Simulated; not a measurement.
**Is this Al3InAs4 stable against decomposition?**

These are results of DFT PBE, scalar-relativistic, plane waves, PAW, not measurements. All cells share a 420 eV cutoff and Γ-centred k meshes spaced at most about 0.3 Å⁻¹ (about 0.25 or finer for metals, 2π included). No spin polarisation.

Energies over the elements count from the elements' standard structures at the same level, with no fitted energy shifts.

All energies are static (0 K, no zero-point motion). For metals, differences of a few meV/atom aren't resolved. The reference form of As is held partly by dispersion forces, which this level lacks.

The competitors are the elements and 3 reference phases of this chemical system (from databases or known types: AlAs, In3As, InAs), relaxed at the same level; other known phases may be missing.

The candidate was reached from: Al and In ordered on zinc blende sites.

```yaml
crystal:
  lattice:
    - [5.83549, 0.00000, 0.00000]
    - [0.00000, 5.83549, 0.00000]
    - [0.00000, 0.00000, 5.83549]
  atoms:
    - { symbol: Al, position: [0.50000, 0.00000, 0.00000] }
    - { symbol: Al, position: [0.00000, 0.00000, 0.50000] }
    - { symbol: Al, position: [0.00000, 0.50000, 0.00000] }
    - { symbol: In, position: [0.50000, 0.50000, 0.50000] }
    - { symbol: As, position: [0.76063, 0.23937, 0.76063] }
    - { symbol: As, position: [0.76063, 0.76063, 0.23937] }
    - { symbol: As, position: [0.23937, 0.23937, 0.23937] }
    - { symbol: As, position: [0.23937, 0.76063, 0.76063] }
```

Problem. Is it stable, and against what?

Solution. Not stable. Its formation energy is -0.415 eV/atom. The lowest competing mixture at this composition is this:

```tsv
phase	space group	source	share of atoms	ΔE_f (eV/atom)
AlAs	F-43m (No. 216)	COD	0.7500	-0.487
InAs	F-43m (No. 216)	COD	0.2500	-0.244
```

The mixture lies at -0.426 eV/atom, and the candidate lies 11 meV/atom above it (12 meV/atom from unrounded values). The candidate matches no cell in the subsets of the Crystallography Open Database and the Materials Project at hand. Such a margin is small enough for a metastable phase. Checks: no imaginary mode at Γ (other wave vectors untested).
